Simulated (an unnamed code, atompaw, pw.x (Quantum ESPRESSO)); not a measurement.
## From atom to crystal: PAW (atompaw) potential for W (Z = 74)

atompaw 4.2.0.5 input, output lines left out:

```
W 74
GGA-PBE scalarrelativistic loggrid 2001 logderivrange -5 5 251
6 6 5 4 0 0
6 1 0
5 2 4
0 0 0
c
c
c
c
c
v
c
c
c
v
v
c
c
v
c
2
2.65 2.30 2.65 1.60
y
2.4
n
n
y
0.2
n
custom polynom2 7 10 vanderbiltortho besselshape
bessel
2.65
2.65
1.60
2.65
2.65
2.40
```

Atomic tests: cutoffs needed: 30 Ry and 110 Ry (the cutoffs (Ry, on a coarse ladder) from which the occupation-weighted sum of valence levels, in a spherical-Bessel basis at the reference potential, stays within 10 and 1 mRy of its value at 400 Ry); ghost test: no extra level below or beside the all-electron valence levels (s, p, d, f tested) (spherical-Bessel basis up to 400 Ry, 20 bohr box); lowest eigenvalue of the overlap operator: 0.51 (p channel).

Crystal test: fcc W in pw.x 7.5, no spin, 14³ k-points, Fermi–Dirac smearing 0.01 Ry, cutoffs 135/900 Ry. The reference is all-electron LAPW (unnamed code) with the same functional, mesh and smearing; V0 and B0 come from Birch–Murnaghan fits to the pressures at five volumes. Errors are pseudo minus all-electron; Δ is the rms difference of the E(V) curves that follow from these fits, minima aligned, over ±6 % about the mean V0. Mesh and smearing are coarse, so the numbers serve the comparison and aren't converged zero-temperature values; the lattice is a test structure that the element need not adopt.

| V (Å³/atom) | P all-electron (GPa) | P pseudo (GPa) |
| --- | --- | --- |
| 15.654 | 15.90 | 24.27 |
| 16.066 | 7.42 | 14.64 |
| 16.478 | -0.06 | 6.32 |
| 16.890 | -6.66 | -1.08 |
| 17.302 | -12.47 | -7.51 |

All-electron: a0 = 4.039 Å (V0 = 16.47 Å³/atom), B0 = 280.9 GPa.

Pseudopotential: mean pressure error (GPa): +6.50; a0 (Å): 4.068; a0 error (%): +0.71; B0 error (%): +2.1; Δ (meV/atom): 22.2. This is a poor potential for the solid.

At the middle volume, how do free energy and pressure move when the wave cutoff is lowered (ecutrho held at 900 Ry)?

```tsv
cutoff (Ry)	shift of F (meV/atom)	shift of P (GPa)
61	+34.5	-0.27
81	+18.2	-0.25
108	+8.6	-0.08
```

The run at the middle volume (104 k-points, 9 iterations) took about 27 s on one core of a shared host (AMD EPYC 9R45 96-Core Processor, 96 threads, 376 GiB, load 31).
